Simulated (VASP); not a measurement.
**RbCl (strained rocksalt), PBE single-point calculation: VASP's output and the unnamed code's**

POSCAR

```
Rb Cl
 1.0000000000000000
     0.0000000000000000    3.3058128186000002    3.3058128186000002
     3.3719290749000002    0.0000000000000000    3.3058128186000002
     3.3719290749000002    3.3058128186000002    0.0000000000000000
 Rb  Cl
   1   1
Cartesian
  0.0000000000000000  0.0000000000000000  0.0000000000000000
  3.3719290749000002  3.3058128185999998  3.3058128185999998
```

VASP ran with the recommended PBE PAW datasets (16 valence electrons in the cell).

From OUTCAR

```
k-points           NKPTS =     30   k-points in BZ     NKDIM =     30   number of bands    NBANDS=     15

   NELECT =      16.0000    total number of electrons

   dimension x,y,z NGX =    36 NGY =   36 NGZ =   36
   dimension x,y,z NGXF=    72 NGYF=   72 NGZF=   72

  energy-cutoff  :      520.00
  volume of cell :       73.70
      direct lattice vectors                 reciprocal lattice vectors
     0.000000000  3.305812819  3.305812819    -0.148283071  0.151248733  0.151248733
     3.371929075  0.000000000  3.305812819     0.148283071 -0.151248733  0.151248733
     3.371929075  3.305812819  0.000000000     0.148283071  0.151248733 -0.151248733

 k-points in reciprocal lattice and weights: KPOINTS created by Atomic Simulation Env
   0.00000000  0.00000000  0.00000000       0.005
   0.16666667  0.00000000  0.00000000       0.037
   0.33333333  0.00000000  0.00000000       0.037
   0.50000000 -0.00000000 -0.00000000       0.019
   0.16666667  0.16666667  0.00000000       0.019
   0.33333333  0.16666667 -0.00000000       0.074
   0.50000000  0.16666667  0.00000000       0.074
  -0.33333333  0.16666667  0.00000000       0.074
   ...

 E-fermi :  -1.5778

 k-point     1 :       0.0000    0.0000    0.0000
  band No.  band energies     occupation
      1     -26.0030      2.00000
      2     -13.9696      2.00000
      3     -10.0529      2.00000
      4     -10.0521      2.00000
      5     -10.0521      2.00000
      6      -2.0137      2.00000
      7      -1.9934      2.00000
      8      -1.9934      2.00000
      9       2.8904      0.00000
     10       5.8925      0.00000
     11       6.0088      0.00000
     12       6.0088      0.00000
     13       6.8798      0.00000
     14       6.9851      0.00000
     15      10.0016      0.00000

 k-point     2 :       0.1667    0.0000    0.0000
  band No.  band energies     occupation
      1     -25.9997      2.00000
      2     -13.9830      2.00000
      3     -10.0577      2.00000
      4     -10.0537      2.00000
      5     -10.0463      2.00000
      6      -2.2414      2.00000
      7      -2.0865      2.00000
      8      -2.0780      2.00000
      9       3.4893      0.00000
     10       5.7923      0.00000
     11       6.2704      0.00000
     12       6.3377      0.00000
     13       7.2590      0.00000
     14       7.3759      0.00000
     15      11.0268      0.00000

 k-point     3 :       0.3333    0.0000    0.0000
  band No.  band energies     occupation
      1     -25.9930      2.00000
      2     -14.0095      2.00000
      3     -10.0673      2.00000
      4     -10.0570      2.00000
      5     -10.0349      2.00000
      6      -2.6416      2.00000
      7      -2.2383      2.00000
      8      -2.2371      2.00000
      9       4.7986      0.00000
     10       5.7563      0.00000
     11       7.1923      0.00000
     12       7.2432      0.00000
     13       8.2241      0.00000
     14       8.3703      0.00000
     15      10.6052      0.00000

 k-point     4 :       0.5000   -0.0000   -0.0000
  band No.  band energies     occupation
      1     -25.9896      2.00000
      2     -14.0226      2.00000
      3     -10.0721      2.00000
      4     -10.0586      2.00000
      5     -10.0293      2.00000
      6      -2.8146      2.00000
      7      -2.3145      2.00000
      8      -2.3087      2.00000
      9       5.6339      0.00000
     10       5.8473      0.00000
     11       8.0045      0.00000
     12       8.0532      0.00000
     13       9.1770      0.00000
     14       9.3128      0.00000
     15       9.6915      0.00000

 k-point     5 :       0.1667    0.1667    0.0000
  band No.  band energies     occupation
      1     -25.9985      2.00000
      2     -13.9822      2.00000
      3     -10.0763      2.00000
      4     -10.0740      2.00000
      5     -10.0279      2.00000
      6      -2.3566      2.00000
      7      -2.0536      2.00000
      8      -2.0340      2.00000
      9       3.5928      0.00000
     10       5.3595      0.00000
     11       6.5876      0.00000
     12       6.6921      0.00000
     13       7.1314      0.00000
     14       7.7251      0.00000
     15      11.3313      0.00000

 k-point     6 :       0.3333    0.1667   -0.0000
  band No.  band energies     occupation
      1     -25.9930      2.00000
      2     -13.9901      2.00000
      3     -10.0902      2.00000
      4     -10.0878      2.00000
      5     -10.0531      2.00000
      6      -2.5526      2.00000
      7      -2.1775      2.00000
      8      -2.1347      2.00000
      9       4.5541      0.00000
     10       5.1744      0.00000
     11       7.3589      0.00000
     12       7.5426      0.00000
     13       7.7053      0.00000
     14       8.3748      0.00000
     15      10.6092      0.00000

 ...

  Total       -0.0306498      0.2302594      0.2302594      0.0000000      0.0000000      0.0000000
  in kB       -0.6663044      5.0056796      5.0056796      0.0000000      0.0000000      0.0000000
  external PRESSURE =       3.1150183 kB  Pullay stress =       0.0000000 kB

 POSITION                                       TOTAL-FORCE (eV/Angst)
 -----------------------------------------------------------------------------------
      0.00000      0.00000      0.00000        -0.000000     -0.000000      0.000000
      3.37193      3.30581      3.30581         0.000000      0.000000     -0.000000
 -----------------------------------------------------------------------------------
    total drift:                                0.000000      0.000000      0.000000

  FREE ENERGIE OF THE ION-ELECTRON SYSTEM (eV)
  ---------------------------------------------------
  free  energy   TOTEN  =        -6.6726130088 eV

  energy  without entropy=       -6.6726130088  energy(sigma->0) =       -6.67261301
```

Datasets and cutoffs are each program's own. VASP's cell holds 16 valence electrons and the unnamed code's 16. The unnamed code's stress includes a Pulay correction; VASP's doesn't.

**Question.** What does the unnamed code give for the same cell and level of theory?

**Answer.** gap between bands v and c 4.89 eV; least direct gap 4.89 eV; pressure 0.3 GPa.

The unnamed code printed

```
SCF 1 converged in 6 iterations: F = -4350.762073 eV  dr2 = 5.31e-11
  greatest PAW one-centre occupation: 0.973 electrons in one spin orbital (limit 2), on the Rb atom at site 0 (counted from 0), in its partial waves of l = 0
NSCF: frozen V_eff on 6 k-points
SCF converged after 6 iterations
Free energy (F): -4350.762073 eV
Harris-Foulkes:  -4350.762073 eV  (|F-HF|=3.03e-10)
Internal energy: -4350.762073 eV  (E = F + TS)
E sigma→0 (E₀):  -4350.762073 eV
Fermi energy:    3.248932 eV
--- Per-component energies (eV) ---
  E_band       = -109.857610
  E_kinetic    = 354.663386
  E_local      = -823.377960  (includes V_loc(G=0)·N_el)
  E_nonlocal   = 201.550884
  E_hartree    = 225.729186
  E_xc         = -238.780651
  E_vxc        = -260.278674  (∫ρ·V_xc dr)
  E_paw        = -3277.324723  (= ΣΔE_a)
  E_vpaw       = -33.873632  (= ΣTr[D̂ρ^β])
  E_aug_tail   = 0.000089  (compensation charges beyond the density's cutoff)
  E_ewald      = -793.222284
  E_smearing   = -0.000000  (= −TS)
  E_closure    = 0.000000  (closes the sum)
  Σ components = -4350.762073   (vs F -4350.762073, Δ=0.00e0)
--- Forces (eV/Å), atoms counted from 1 ---
  atom   1  Rb     0.00000000    -0.00000000    -0.00000000
  atom   2  Cl     0.00000000     0.00000000     0.00000000
  max |Σ_I F_I| component: 2.76e-30 eV/Å
--- Stress (GPa, compression-positive) ---
       -0.063320       0.000000       0.000000
        0.000000       0.496347       0.000000
        0.000000      -0.000000       0.496347
  P = ⅓ Tr σ = 0.3098 GPa (3.098 kbar)
--- Band table (eV; the first three rows and the last of 30) ---
  k-point 0: bands = ["-23.2192", "-11.1838", "-7.2660", "-7.2654", "-7.2654", "0.7710", "0.7910", "0.7910", "5.6776", "8.6682", "8.7848", "8.7848"]
  k-point 1: bands = ["-23.2159", "-11.1972", "-7.2707", "-7.2671", "-7.2597", "0.5439", "0.6987", "0.7070", "6.2765", "8.5685", "9.0446", "9.1121"]
  k-point 2: bands = ["-23.2092", "-11.2238", "-7.2803", "-7.2703", "-7.2483", "0.1449", "0.5477", "0.5490", "7.5854", "8.5352", "9.9650", "10.0163"]
  k-point 29: bands = ["-23.2016", "-11.1560", "-7.4608", "-7.3958", "-7.2905", "0.4609", "0.5125", "0.6149", "7.6459", "9.2002", "9.4460", "10.5006"]
```

The PBE single point behind this (2 atoms in its input) took 30 s on one MPI rank of Intel Xeon Platinum 8488C. The command was `mpirun -np 1 vasp_std`. The host was shared, so the time is rough.
